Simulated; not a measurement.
Cs3Sb built on the BiF3 prototype (r2SCAN geometry), in the program:

```
CELL_PARAMETERS angstrom
0.00000 4.60729 4.60729
4.60729 0.00000 4.60729
4.60729 4.60729 0.00000
ATOMIC_POSITIONS crystal
Cs 0.25000 0.25000 0.25000
Cs 0.75000 0.75000 0.75000
Cs 0.50000 0.50000 0.50000
Sb 0.00000 0.00000 0.00000
```

G0W0@PBE with 735 empty bands, a screening cutoff of 140 eV and a 2×2×2 mesh (PAW, contour deformation) gives 1.255 eV over the mesh points, from a PBE gap of 0.685 eV; it sums over 756 bands with 725 plane waves in the screening and a wave cutoff of 420 eV. No extrapolation in bands, cutoff or mesh was made for G0W0. (Calculated; spin-unpolarised; the phase may be known or hypothetical.)

(1) Another run gave a Kohn-Sham gap of 0.685 eV and a G0W0 gap of 1.210 eV, summing over 338 bands with 331 plane waves in the screening and a wave cutoff of 420 eV. What was changed?

(2) Estimate the gap with empty bands 1351, screening cutoff 210 eV.

(3) Estimate the gap with starting point LDA.

(4) Estimate the gap with frequency model Godby-Needs pole.

Results:

(1) Empty bands 317, screening cutoff 80 eV. The counts of bands and plane waves show it.

(2) 1.266 eV (+0.011 eV), from a Kohn-Sham gap of 0.685 eV.

(3) 1.103 eV (-0.152 eV), from a Kohn-Sham gap of 0.416 eV.

(4) 1.273 eV (+0.018 eV), from a Kohn-Sham gap of 0.685 eV.

Spin-orbit coupling is left out, which matters wherever the heavy atoms make up the band edges.

Time and hardware: 5 timed runs behind this (inputs of 4 atoms) took 53 s to 20 min of wall time each (median 3.8 min), on 2 threads (processor not recorded). Launch command: `dft run input.yaml --threads 2 --pin off --max-ram 3686MiB --backend cpu --events-out ev --progress --plain --runs-dir out`. The program was a development build.
